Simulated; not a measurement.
Notes on CsCdCl3

```
Cs Cl Cd
1.0
     7.55907    0.00000    0.00000
    -3.77954    6.54635    0.00000
     0.00000    0.00000    6.46767
Cs Cl Cd
2 6 2
Direct
  0.66670 0.33330 0.25000
  0.33340 0.66670 0.75000
  0.16670 0.83330 0.25000
  0.33340 0.16670 0.75000
  0.16670 0.33340 0.25000
  0.83330 0.16670 0.75000
  0.66660 0.83330 0.25000
  0.83330 0.66660 0.75000
  0.00000 0.00000 0.00000
  0.00000 0.00000 0.50000
```

Single point with PBE, no spin polarisation. Cutoff 420 eV, PAW datasets, 4×4×4 Γ-centred k mesh, fermi-dirac filling (width 0.1 eV).

- Formation energy: -1.53 eV an atom against the elements' usual phases (free molecules for gases, crystals otherwise, with no correction for O₂ or N₂), so it is bound against them; other compounds may still compete. Relaxing would lower it.
- Electronic structure: The gap is 3.42 eV, direct at the points sampled.
- Stress: The pressure is -0.8 GPa (compression positive), so with the atoms held at these fractions the cell would first shrink.
- Forces: The largest is on Cl6 (and as large on other atoms): 0.45 eV/Å, components (0.39, -0.23, 0.00). It makes 37° with the line to a nearest neighbour, Cd9 at 2.72 Å, pointing towards it.

Origin: a known structure type with other elements, at an estimated volume, so it need not be a known compound.

Run time: the run behind this (10 atoms in its input) took 92 s (wall time) on one thread (processor not recorded). The program was a development build.
